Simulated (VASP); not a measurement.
**RhO2: relaxation of cell and atoms with vdW-DF-cx**

Crystal: RhO2.

```
Rh O
1.0
     0.00000    2.39676    2.39676
     2.39676    0.00000    2.39676
     2.39676    2.39676    0.00000
Rh O
1 2
Direct
  0.00000 0.00000 0.00000
  0.25000 0.25000 0.25000
  0.75000 0.75000 0.75000
```

The cell comes from a database or a generator and needn't be the stable form of this composition.

```
Program                : VASP 6.6.1
Task                   : relaxation of cell and atoms
Functional             : vdW-DF-cx
Potentials or basis    : VASP PAW PBE potentials, release 64 (Rh_pv, O)
Cutoff                 : 600 eV
k mesh                 : 10 × 10 × 10
Occupations            : fermi-dirac, width 0.05 eV
Spin                   : no spin polarisation
Further INCAR settings : ALGO = Normal; EDIFF = 1e-07; IBRION = 2; EDIFFG = -0.01; NSW = 60; ISIF = 3
```

```yaml
Relaxed_volume: 9.56 Å³/atom
Relaxed_cell: a = 3.436 Å, b = 3.436 Å, c = 3.436 Å, α = 60.00°, β = 60.00°, γ = 60.00°
Space_group_after_relaxing_to_0.05_Å: Fm-3m (No. 225)
Energy_gained_by_relaxing: 14.3 meV/atom
Ionic_steps: 4
Pressure_after_relaxing: 0.0 GPa
Band_gap_on_the_k_mesh: none (metal or under the smearing width)
```

The path:
| step | energy change (eV) | largest force (eV/Å) | pressure (GPa) | volume (Å³) |
| --- | --- | --- | --- | --- |
| 1 | 0.0000 | 0.0000 | 12.48 | 27.54 |
| 2 | 0.0446 | 0.0000 | -14.65 | 30.48 |
| 3 | -0.0428 | 0.0000 | -0.19 | 28.70 |
| 4 | -0.0428 | 0.0000 | 0.04 | 28.68 |

Final structure:
```yaml
crystal:
  lattice:
    - [0.00000, 2.42937, 2.42937]
    - [2.42937, 0.00000, 2.42937]
    - [2.42937, 2.42937, 0.00000]
  atoms:
    - { symbol: Rh, position: [0.00000, 0.00000, 0.00000] }
    - { symbol: O, position: [0.25000, 0.25000, 0.25000] }
    - { symbol: O, position: [0.75000, 0.75000, 0.75000] }
```

Levels at points of the mesh, in eV from the Fermi level:
```tsv
k point	band 10	band 11	band 12	band 13	band 14	band 15	band 16	band 17
(0.00, 0.00, 0.00)	-2.73	-2.43	-2.43	-2.43	2.43	2.43	2.43	5.57
(0.50, 0.00, 0.00)	-4.05	-4.05	-2.45	-2.45	-0.95	2.05	2.05	8.92
(0.50, 0.50, 0.00)	-4.78	-2.13	-1.71	-1.61	-0.94	1.33	1.33	10.67
```

Run time: 2.2 min on 1 thread of Intel(R) Xeon(R) 6975P-C (Granite Rapids), on a shared host, peak memory 0.35 GiB.

Caveat: the PAW data sets were made with another functional, which shifts forces and pressure a little; an odd number of electrons without spin polarisation forces a metal; a magnetic or distorted state may lie lower.
